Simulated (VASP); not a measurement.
# SiC: hybrid whose share of exact exchange follows its own dielectric constant

SiC, F-43m (no. 216), 2 atoms in the cell. PBE-EpsX, share of exact exchange made self-consistent with the dielectric constant; PAW potentials Si, C (PBE set).

Cycles of the dielectric constant: 3.

## Input

INCAR.step1:
```
PREC = Accurate
ENCUT = 450
EDIFF = 1E-8
ISMEAR = 0
SIGMA = 0.02
LREAL = F
LASPH = T
GGA_COMPAT = F
ALGO = Normal
NELM = 150
ISIF = 2
LWAVE = T
LCHARG = F
GGA = PE
LCALCEPS = T
KPAR = 4
```

INCAR.step2, as INCAR.step1 but for:
```
- EDIFF = 1E-8
+ EDIFF = 1E-7
+ LHFCALC = T
+ AEXX = 0.1534
+ PRECFOCK = Fast
+ NKRED = 2
+ ISTART = 1
+ HFRCUT = -1
```

INCAR.step3, as INCAR.step2 but for:
```
- AEXX = 0.1534
+ AEXX = 0.1539
```

INCAR.step5, as INCAR.step3 but for:
```
- EDIFF = 1E-7
- LWAVE = T
- NKRED = 2
- LCALCEPS = T
+ EDIFF = 1E-6
+ LWAVE = F
```

KPOINTS:
```
k-points
0
Gamma
  4 4 4
```

KPOINTS_OPT:
```
path GXWKGLUWLK,UX
5
line-mode
reciprocal
 0.0000000000  0.0000000000  0.0000000000  G
 0.5000000000  0.0000000000  0.5000000000  X

 0.5000000000  0.0000000000  0.5000000000  X
 0.5000000000  0.2500000000  0.7500000000  W

 0.5000000000  0.2500000000  0.7500000000  W
 0.3750000000  0.3750000000  0.7500000000  K

 0.3750000000  0.3750000000  0.7500000000  K
 0.0000000000  0.0000000000  0.0000000000  G

 0.0000000000  0.0000000000  0.0000000000  G
 0.5000000000  0.5000000000  0.5000000000  L

 0.5000000000  0.5000000000  0.5000000000  L
 0.6250000000  0.2500000000  0.6250000000  U

 0.6250000000  0.2500000000  0.6250000000  U
 0.5000000000  0.2500000000  0.7500000000  W

 0.5000000000  0.2500000000  0.7500000000  W
 0.5000000000  0.5000000000  0.5000000000  L

 0.5000000000  0.5000000000  0.5000000000  L
 0.3750000000  0.3750000000  0.7500000000  K

 0.6250000000  0.2500000000  0.6250000000  U
 0.5000000000  0.0000000000  0.5000000000  X
```

POSCAR:
```
SiC
1.0
    0.0000000000      2.1790000000      2.1790000000
    2.1790000000      0.0000000000      2.1790000000
    2.1790000000      2.1790000000      0.0000000000
Si C
1 1
Direct
    0.0000000000      0.0000000000      0.0000000000
    0.7500000000      0.7500000000      0.7500000000
```

Commands (each step's output is kept before the next begins):
```
cat potpaw_PBE.64/Si/POTCAR potpaw_PBE.64/C/POTCAR > POTCAR
cp INCAR.step1 INCAR
mpirun -np 4 vasp_std > vasp.out
cp INCAR.step2 INCAR
mpirun -np 4 vasp_std > vasp.out
cp INCAR.step3 INCAR
mpirun -np 4 vasp_std > vasp.out
mpirun -np 4 vasp_std > vasp.out
cp INCAR.step5 INCAR
mpirun -np 4 vasp_std > vasp.out
```

## Result

- Gap, path and mesh (eV): 2.34
- Direct gap, path and mesh (eV): 5.74
- Share of exact exchange (from 1/ε∞): 0.154

Cycles:

| Step | Dielectric constant | Exact exchange | Gap on the mesh (eV) |
|---|---|---|---|
| 0 | 6.52 | - | 1.31 |
| 1 | 6.50 | 0.153 | 2.68 |
| 2 | 6.50 | 0.154 | 2.69 |
| 3 | 6.50 | 0.154 | 2.69 |

Limits: Unscreened exchange converges slowly with the k mesh, and this mesh is modest; the dielectric constant comes from finite fields on this mesh and isn't converged with it; the cycles sample the exchange on half the mesh in each direction and the last run on all of it, so only the last gap is the result.

VASP 6.6.1 took 130 s on 4 cores (Intel Xeon Platinum 8259CL @ 2.50GHz (Skylake/Cascade Lake)), a shared host.
